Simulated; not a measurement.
Rb₃Sb, BiF3 type, relaxed with r2SCAN. It is cubic, Fm-3m (No. 225); conventional cell a = 8.836 Å, 43.12 Å³ an atom. Around Rb lie 4 Rb at 3.83 Å and 4 Sb at 3.83 Å; around Rb lie 8 Rb at 3.83 Å and 6 Sb at 4.42 Å; around Sb lie 14 Rb at 3.83–4.42 Å.

```yaml
crystal:
  lattice:
    - [0.00000, 4.41816, 4.41816]
    - [4.41816, 0.00000, 4.41816]
    - [4.41816, 4.41816, 0.00000]
  atoms:
    - { symbol: Rb, position: [0.25000, 0.25000, 0.25000] }
    - { symbol: Rb, position: [0.75000, 0.75000, 0.75000] }
    - { symbol: Rb, position: [0.50000, 0.50000, 0.50000] }
    - { symbol: Sb, position: [0.00000, 0.00000, 0.00000] }
```

4 runs of a PAW code on this cell differ in the functional (and in the settings that go with it). Levels are in eV from each run's valence top; v1 is the last filled band, c1 the first empty one.

Run A, mean stress +0.1 GPa (compression positive):
```
point     v4     v3     v2     v1    c1    c2
    Γ  -7.95  -0.14  -0.14  -0.14  1.70  3.55
    X  -7.69  -1.07   0.00   0.00  2.76  3.02
    U  -7.69  -0.84  -0.47  -0.10  3.06  3.69
```

Run B, mean stress 0.0 GPa (compression positive):
```
point     v4     v3     v2     v1    c1    c2
    Γ  -7.38  -0.16  -0.16  -0.16  1.05  2.55
    X  -7.17  -0.93   0.00   0.00  1.91  2.14
    U  -7.17  -0.73  -0.41  -0.10  2.17  2.76
```

Run C, mean stress +0.5 GPa (compression positive):
```
point     v4     v3     v2     v1    c1    c2
    Γ  -7.20  -0.17  -0.17  -0.17  0.53  2.23
    X  -7.00  -0.98   0.00   0.00  1.52  1.75
    U  -7.00  -0.78  -0.45  -0.10  1.78  2.38
```

Run D, mean stress -1.2 GPa (compression positive):
```
point     v4     v3     v2     v1    c1    c2
    Γ  -7.32  -0.17  -0.17  -0.17  0.30  2.16
    X  -7.12  -1.02   0.00   0.00  1.36  1.60
    U  -7.12  -0.81  -0.48  -0.10  1.62  2.25
```

**Question.** Match the runs to LDA, PBE, r2SCAN, PBE0.

**Answer.** A is PBE0, B is r2SCAN, C is PBE, D is LDA. In order of the gap: LDA 0.30, PBE 0.53, r2SCAN 1.05, PBE0 1.70 eV.

No spin polarisation. The prototype was imposed, so other structures may be more stable.

No spin-orbit coupling is included; it can move band edges with weight on the heavy atoms by tenths of an eV.

The stress of a hybrid is loosely converged in these runs.

The meshes of the hybrids are coarse, so their gaps aren't converged to the digits shown.

Wall time of the runs with 4 atoms in the input: LDA single point, 2.7 s; PBE band structure, 4.9 s; r2SCAN single point, 6.4 s; PBE relaxation, 9.4 s; r2SCAN relaxation, 12 s; PBE0 single point, 1.9 min. They ran on 2 threads of Arm Neoverse V1. Launch command: `dft run input.yaml --threads 2 --pin off --max-ram 2211MiB --backend cpu --events-out ev --progress --plain --runs-dir out`. Each time covers all that its run computed. The hosts were shared with other jobs. The program was a development build.
